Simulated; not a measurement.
# Mn3B4: further runs on a relaxed guess

This session takes a relaxed cell of Mn3B4 and sets out to see whether it has a gap, which orbitals make up the states near it and how charge is shared.

Program: an electronic-structure code. Level of theory: DFT PBE, scalar-relativistic, plane waves, PAW. These are calculated values, not measurements.

## (1) The structure to begin with

It takes space group Im-3m (No. 229, cubic). Conventional cell: a = 4.938 Å, b = 4.938 Å, c = 4.938 Å, α = 90.00°, β = 90.00°, γ = 90.00°. Mn (site symmetry 4/mmm) is surrounded by 8 B at 2.14 Å. Around B (site symmetry -3m) lie 6 Mn at 2.14 Å.

Coordinates:

```cif
data_structure
_symmetry_space_group_name_H-M 'P 1'
_symmetry_Int_Tables_number 1
_cell_length_a 4.2763
_cell_length_b 4.2763
_cell_length_c 4.2763
_cell_angle_alpha 109.471
_cell_angle_beta 109.471
_cell_angle_gamma 109.471
_cell_volume 60.20
loop_
_atom_site_label
_atom_site_type_symbol
_atom_site_fract_x
_atom_site_fract_y
_atom_site_fract_z
_atom_site_occupancy
Mn1 Mn 0.00000 0.50000 0.50000 1
Mn2 Mn 0.50000 0.00000 0.50000 1
Mn3 Mn 0.50000 0.50000 0.00000 1
B1 B 0.50000 0.50000 0.50000 1
B2 B 0.00000 0.00000 0.50000 1
B3 B 0.00000 0.50000 0.00000 1
B4 B 0.50000 0.00000 0.00000 1
```

The cell was relaxed beforehand at this level, from a generated guess; it is a trial structure. At a tolerance of 0.05 Å it has space group Im-3m (No. 229); it has 8.60 Å³/atom, an uncorrected energy of +0.16 eV/atom over the elements.

## (2) Electronic structure at the relaxed geometry

Input file input.yaml:

```yaml
crystal:
  lattice:
    - [-2.4688956644, 2.4688956644, 2.4688956644]
    - [2.4688956644, -2.4688956644, 2.4688956644]
    - [2.4688956644, 2.4688956644, -2.4688956644]
  atoms:
    - { symbol: Mn, position: [0.0, 0.5, 0.5], spin: 1.28 }
    - { symbol: Mn, position: [0.5, 0.0, 0.5], spin: 1.28 }
    - { symbol: Mn, position: [0.5, 0.5, 0.0], spin: 1.28 }
    - { symbol: B, position: [0.5, 0.5, 0.5] }
    - { symbol: B, position: [0.0, 0.0, 0.5] }
    - { symbol: B, position: [0.0, 0.5, 0.0] }
    - { symbol: B, position: [0.5, 0.0, 0.0] }
basis:
  ecutwfc: 420
kpoints:
  mp_grid: { grid: [12, 12, 12] }
  band_path:
    path:
      - [[0.0, 0.0, 0.0], [0.5, -0.5, 0.5], [0.0, 0.0, 0.5], [0.0, 0.0, 0.0], [0.25, 0.25, 0.25], [0.5, -0.5, 0.5]]
      - [[0.25, 0.25, 0.25], [0.0, 0.0, 0.5]]
    npoints: 14
hamiltonian:
  xc: pbe
scf:
  occupations: { method: gaussian, width: 0.1 }
  n_extra_bands: 17
output:
  forces: true
  stress: true
  eigenvalues: true
  populations: true
  dos: { projected: true, de: 0.02, nscf_kmesh: { grid: [15, 15, 15] } }
  bader: true
  write_density: true
  write_potential: true
  elf: true
  volumetric_format: npy
magnetization:
  spin_polarized: true
checkpoint:
  read: start.run
  write: ck
  compress: false
  write_wavefunctions: false
  write_every: 100000
```

On the command line:

```sh
dft run input.yaml --threads 1 --pin off --max-ram 2560MiB --backend cpu --events-out ev --progress --plain --runs-dir out
```

Output (excerpt; [...] marks lines left out):

```text
Warning: checkpoint.read: spin seed differs: saved c16d9fe43d3d…, current 10a5dfa65efe…; the loaded state replaces the seed-built initial guess (but the starting_ns of a DFT+U solve that opens without the state's occupation matrices), so the run may converge into the producing seed's [...]
Warning: RAYON_NUM_THREADS=1 ignored (pool sized by the plan → 1); use --threads N
scf.n_extra_bands = 17 over 29 filled bands (N_el = 57.0): the run solves 46 bands
[...]
Pseudopotentials: kind: paw
Pseudopotential: Mn, paw, valence charge 15, recommended cutoff 420 eV (normal), Mn.paw
Pseudopotential: B, paw, valence charge 3, recommended cutoff 420 eV (normal), B.paw
Functional definition: PBE
[...]
Crystal: 7 atoms, lattice volume = 60.196 Å³
Basis set: ecut = 420 eV, 1205 PW (Γ), exchange–correlation on 60×60×60 points (8 copies of the dense FFT grid, shifted against one another)
Bands: 46, of which v1, the nominal top of the filled ones, is band 29 counted from 1 (28 counted from 0)
Symmetry: 48 space group operations
Space group: Im-3m (ITA 229), of the structure as read, at distance tolerance 3.9e-5 Å
Magnetic group: BNS 229.140 (UNI 1642), of the structure as read, at distance tolerance 3.9e-5 Å
k-points: 72 of 1728
[...]
Stability of the state it starts from, as read at its close in the collinear treatment: not read negative (Ritz values of 1 − χ₀K, real part plus size of imaginary part, from 1.1 to 2.1, by its mixing steps under the symmetry group of the SCF that read it); its run was given moments
[...]
Absolute magnetization: 4.0861 μB (∫|ρ↑−ρ↓|, with the PAW one-centre terms)
Spin contamination: 0.0562 ħ² per cell (⟨S²⟩ above its minimum at these occupations)
[...]
Free energy (F): -12319.092330 eV
[...]
E sigma→0 (E₀):  -12319.081508 eV
Entropy (-TS):   -0.021645 eV (-3.092 meV/atom)
Fermi energy:    15.845351 eV
[...]
--- Forces (eV/Å), atoms counted from 1 ---
  atom   1  Mn     0.00000000    -0.00000000    -0.00000000
  atom   2  Mn     0.00000000     0.00000000    -0.00000000
  atom   3  Mn     0.00000000    -0.00000000     0.00000000
  atom   4  B     -0.00000000     0.00000000     0.00000000
  atom   5  B     -0.00000000     0.00000000    -0.00000000
  atom   6  B      0.00000000     0.00000000     0.00000000
  atom   7  B      0.00000000    -0.00000000    -0.00000000
[...]
--- Stress (GPa, compression-positive) ---
        0.001584       0.000000       0.000000
       -0.000000       0.001584      -0.000000
       -0.000000      -0.000000       0.001584
  P = ⅓ Tr σ = 0.0016 GPa (0.016 kbar)
--- Band table (eV; the first three rows and the last of 144) ---
[...]
--- Löwdin populations: 7 sites ---
  site symbol       q [e]    m [muB]
     0     Mn     14.4064     1.3164
     1     Mn     14.4064     1.3164
     2     Mn     14.4064     1.3164
     3      B      3.3935    -0.0761
     4      B      3.3935    -0.0761
     5      B      3.3935    -0.0761
     6      B      3.3935    -0.0761
  spilling = 0.003631 (of n_electrons = 57.000000)
--- Bader charges: 7 sites ---
  site symbol  charge [e]  shift [e]    m [muB]
     0     Mn      0.4338     0.0055     1.2750
     1     Mn      0.4339     0.0055     1.2750
     2     Mn      0.4339     0.0055     1.2750
     3      B     -0.3252     0.0041    -0.0433
     4      B     -0.3255     0.0041    -0.0433
     5      B     -0.3254     0.0041    -0.0433
     6      B     -0.3255     0.0041    -0.0433
  estimated error of the sums over rays = 6.8e-4 e
```

Wall time 3 min (1 thread of Arm Neoverse N1, shared host); peak memory 0.56 GiB.

start.run is the saved state of the run that this one goes on from.

By site:

```tsv
atom	moment in the atom's sphere (μB)	Löwdin electrons	Bader charge (e)	Bader volume (Å³)
Mn1	1.16	14.41	+0.43	8.9
Mn2	1.16	14.41	+0.43	8.9
Mn3	1.16	14.41	+0.43	8.9
B4	-0.04	3.39	-0.33	8.4
B5	-0.04	3.39	-0.33	8.4
B6	-0.04	3.39	-0.33	8.4
B7	-0.04	3.39	-0.33	8.4
```

The Löwdin counts miss 0.21 of the 57 electrons, which the atomic orbitals do not span, so they are no charges.

From bands.tsv, the levels nearest the Fermi level at the path's corners, in eV from the Fermi level:

```
point  band 28 up  band 29 up  band 30 up  band 26 dn  band 27 dn  band 31 up  band 28 dn  band 29 dn
    Γ       -0.97       -0.47       -0.47        0.26        0.26       -0.36        0.26        0.58
    H       -0.72       -0.72       -0.72        0.05        0.05        1.21        0.56        0.56
    N       -0.62       -0.49        0.19       -0.16       -0.09        0.46        0.46        0.91
    Γ       -0.97       -0.47       -0.47        0.26        0.26       -0.36        0.26        0.58
    P       -1.31       -1.17       -1.17       -0.37       -0.37       -1.17       -0.37       -0.20
    H       -0.72       -0.72       -0.72        0.05        0.05        1.21        0.56        0.56
    P       -1.31       -1.17       -1.17       -0.37       -0.37       -1.17       -0.37       -0.20
    N       -0.62       -0.49        0.19       -0.16       -0.09        0.46        0.46        0.91
```

States per cell in windows of 1 eV, from dos.tsv and pdos.tsv (zero at the Fermi level):

```csv
from,to,total,Mn 3d,B 2s,B 2p
-8,-7,2.50,0.81,1.09,0.52
-7,-6,1.59,0.59,0.37,0.58
-6,-5,2.55,1.07,0.16,1.24
-5,-4,4.45,2.07,0.16,2.12
-4,-3,3.52,2.06,0.08,1.32
-3,-2,4.09,2.78,0.02,1.23
-2,-1,3.92,3.31,0.02,0.55
-1,0,5.98,5.23,0.04,0.61
0,1,4.47,3.67,0.03,0.67
1,2,3.11,1.97,0.15,0.90
2,3,3.08,1.66,0.33,1.02
3,4,3.09,1.16,0.60,1.25
4,5,3.17,0.69,0.89,1.51
5,6,3.13,0.67,0.70,1.68
```

Below -8 eV lie 28 or so more states.

The maps below are laid out on this run's own conventional cell (a, b, c = 4.938, 4.938, 4.938 Å).

Density in a lattice plane of the grid's cell (edges 4.94 and 4.94 Å, at 0.250 of the third edge), which holds B.

Ten even steps from ' ' (0.22 e/Å³) to '@' (0.68 e/Å³):
```
      ..::----====--------------====----::..    
    ..::==++******++==------==++******++==::..  
....::==**%%@@@@@@##++------++##@@@@@@%%**==::..
..::==**##****%%@@%%++------++%%@@%%****##**==::
::--++%%%%++::++%%%%++--::--++%%%%++::++%%%%++--
----++%%@@%%****##**==::..::==**##****%%@@%%++--
----++##@@@@@@%%**==::......::==**%%@@@@@@##++--
----==++******++==::..      ..::==++******++==--
--------====----::..          ..::----====------
==----------::::..              ..::::----------
--------====----::..          ..::----====------
----==++******++==::..      ..::==++******++==--
----++##@@@@@@%%**==::......::==**%%@@@@@@##++--
----++%%@@%%****##**==::..::==**##****%%@@%%++--
::--++%%%%++::++%%%%++--::--++%%%%++::++%%%%++--
..::==**##****%%@@%%++------++%%@@%%****##**==::
....::==**%%@@@@@@##++------++##@@@@@@%%**==::..
    ..::==++******++==------==++******++==::..  
      ..::----====--------------====----::..    
        ..::::----------==----------::::..      
```
Columns run along the first of these edges and rows up along the second, over one cell in 24 and 20 even steps from the bottom left corner. Atoms in the plane (fractional): B at (0.25, 0.25), B at (0.25, 0.75), B at (0.75, 0.75), B at (0.75, 0.25).

ELF in the same plane.

Ten even steps from '0' (0.01) to '9' (0.68):
```
234578887654345678887543
345788999865456899988754
567876679986568997667876
778841126998789962114887
789840004898789840004898
789962114887778841126998
568997667876567876679986
456899988754345788999865
345678887543234578887654
334567776432223467776543
345678887543234578887654
456899988754345788999865
568997667876567876679986
789962114887778841126998
789840004898789840004898
778841126998789962114887
567876679986568997667876
345788999865456899988754
234578887654345678887543
223467776543334567776432
```
Columns run along the first of these edges and rows up along the second, over one cell in 24 and 20 even steps from the bottom left corner. Atoms in the plane (fractional): B at (0.25, 0.25), B at (0.25, 0.75), B at (0.75, 0.75), B at (0.75, 0.25).

Both are smooth fields of the valence electrons: close to the nuclei they are not physical.

Spin density (up less down) in a lattice plane of the grid's cell (edges 4.94 and 4.94 Å, at 0.250 of the third edge), which holds B.

Values in e/Å³, 12 rows by 12 columns:
```
 0.01  0.01  0.00 -0.01 -0.01  0.00  0.01  0.00 -0.01 -0.01  0.00  0.01
 0.00  0.00 -0.01 -0.02 -0.02 -0.01  0.00 -0.01 -0.02 -0.02 -0.01  0.00
-0.01 -0.01 -0.02 -0.01 -0.02 -0.01 -0.01 -0.01 -0.02 -0.01 -0.02 -0.01
 0.00 -0.01 -0.02 -0.02 -0.01  0.00  0.00  0.00 -0.01 -0.02 -0.02 -0.01
 0.01  0.00 -0.01 -0.01  0.00  0.01  0.01  0.01  0.00 -0.01 -0.01  0.00
 0.01  0.01  0.00 -0.01  0.00  0.01  0.02  0.01  0.00 -0.01  0.00  0.01
 0.01  0.00 -0.01 -0.01  0.00  0.01  0.01  0.01  0.00 -0.01 -0.01  0.00
 0.00 -0.01 -0.02 -0.02 -0.01  0.00  0.00  0.00 -0.01 -0.02 -0.02 -0.01
-0.01 -0.01 -0.02 -0.01 -0.02 -0.01 -0.01 -0.01 -0.02 -0.01 -0.02 -0.01
 0.00  0.00 -0.01 -0.02 -0.02 -0.01  0.00 -0.01 -0.02 -0.02 -0.01  0.00
 0.01  0.01  0.00 -0.01 -0.01  0.00  0.01  0.00 -0.01 -0.01  0.00  0.01
 0.02  0.01  0.00 -0.01  0.00  0.01  0.01  0.01  0.00 -0.01  0.00  0.01
```
Columns run along the first of these edges and rows up along the second, over one cell in 12 and 12 even steps from the bottom left corner. Atoms in the plane (fractional): B at (0.25, 0.25), B at (0.25, 0.75), B at (0.75, 0.75), B at (0.75, 0.25).

Maxima of ELF outside the ion cores: 0.70 on the B–Mn line, 0.7 Å from B.

## (3) The same system, input altered

Input file input.yaml:

```yaml
crystal:
  lattice:
    - [-2.4688956644, 2.4688956644, 2.4688956644]
    - [2.4688956644, -2.4688956644, 2.4688956644]
    - [2.4688956644, 2.4688956644, -2.4688956644]
  atoms:
    - { symbol: Xx, position: [0.0, 0.5, 0.5], spin: 1.28 }
    - { symbol: Mn, position: [0.5, 0.0, 0.5], spin: 1.28 }
    - { symbol: Mn, position: [0.5, 0.5, 0.0], spin: 1.28 }
    - { symbol: B, position: [0.5, 0.5, 0.5] }
    - { symbol: B, position: [0.0, 0.0, 0.5] }
    - { symbol: B, position: [0.0, 0.5, 0.0] }
    - { symbol: B, position: [0.5, 0.0, 0.0] }
basis:
  ecutwfc: 420
kpoints:
  mp_grid: { grid: [12, 12, 12] }
hamiltonian:
  xc: pbe
scf:
  occupations: { method: gaussian, width: 0.1 }
  max_iter: 75
output:
  forces: true
  eigenvalues: true
  stress: true
magnetization:
  spin_polarized: true
```

On the command line:

```sh
dft run input.yaml --threads 1 --pin off --max-ram 2560MiB --backend cpu --events-out ev --progress --plain --runs-dir out
```

Output:

```text
Error: YAML parse error: error: line 7 column 17: `Xx` is not an element symbol (H … Og, case-exact)
 --> <input>:7:17
  |
5 |     - [2.4688956644, 2.4688956644, -2.4688956644]
6 |   atoms:
7 |     - { symbol: Xx, position: [0.0, 0.5, 0.5], spin: 1.28 }
  |                 ^ `Xx` is not an element symbol (H … Og, case-exact)
8 |     - { symbol: Mn, position: [0.5, 0.0, 0.5], spin: 1.28 }
9 |     - { symbol: Mn, position: [0.5, 0.5, 0.0], spin: 1.28 }
  |
```

Wall time 0.03 s (1 thread of Arm Neoverse N1, shared host); peak memory 0.02 GiB.

## (4) Why it ended so

The program refused the input before any cycle. The line that matters: «line 7 column 17: `Xx` is not an element symbol (H … Og, case-exact)»

An atom's symbol is no element symbol as the program reads them.

What to do: write the element's symbol correctly.

## (5) Outcome

| quantity | value |
| --- | --- |
| gap | none (metal) |
| states at the Fermi level | 4.41 per eV per cell |
| Bader charges | Mn +0.43, B -0.33 e |

In words: Bands cross the Fermi level: a metal at this level of theory. Of the projected weight within 0.25 eV of the Fermi level, the largest part is Mn 3d (85 %). Charge transfer between the atoms is moderate (Bader charges up to 0.4 e). Other magnetic orders were not searched.
